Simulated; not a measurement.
Cu Kα1 powder pattern (kinematic, no thermal factors).
```
2θ (°)  relative intensity
 14.14                   1
 22.39                   3
 26.43                   1
 28.51                   1
 33.52                   2
 36.76                 100
 40.37                  38
 40.51                  76
 46.99                  49
 63.64                  19
 63.84                  19
 67.37                  16
 71.23                  13
 73.49                  12
 73.77                   6
 74.68                  12
 85.02                   8
 85.20                   8
 87.27                   4
 87.63                   8
 88.51                  15
```

The pattern is computed from a structure relaxed with DFT PBE, scalar-relativistic, plane waves, PAW. No spin polarisation. Its elements are Ge, Ti, Zr.

Task: Give the structure.

Result: ZrTi3Ge8.
Space group C222 (No. 21). a = 8.768 Å, b = 8.930 Å, c = 5.133 Å, α = 90.00°, β = 90.00°, γ = 90.00°
```json
{"atom": "Zr", "site": "2b", "symmetry": "222", "x": "0.5000", "y": "0.0000", "z": "0.0000"}
{"atom": "Ti", "site": "2d", "symmetry": "222", "x": "0.0000", "y": "0.0000", "z": "0.5000"}
{"atom": "Ti", "site": "4k", "symmetry": "..2", "x": "0.2500", "y": "0.2500", "z": "0.2493"}
{"atom": "Ge", "site": "4e", "symmetry": "2..", "x": "0.8356", "y": "0.0000", "z": "0.0000"}
{"atom": "Ge", "site": "4f", "symmetry": "2..", "x": "0.3277", "y": "0.0000", "z": "0.5000"}
{"atom": "Ge", "site": "8l", "symmetry": "1", "x": "0.4173", "y": "0.7449", "z": "0.2559"}
```

A pattern alone doesn't exclude other cells with like lines; this is the one computed.

The structure comes from a generated guess; another structure or a mixture of phases may lie lower.

Wall times with 12 atoms in the input, where recorded: PBE single point, 6.9 min; PBE cell relaxation, 10 min. They ran on 4 threads of AMD EPYC (Zen 3). Launch command: `dft run input.yaml --threads 4 --pin off --max-ram 8192MiB --backend cpu --events-out ev --progress --plain --runs-dir out`. This isn't a like-for-like benchmark. The hosts were shared, so the times are rough. The program was a development build.
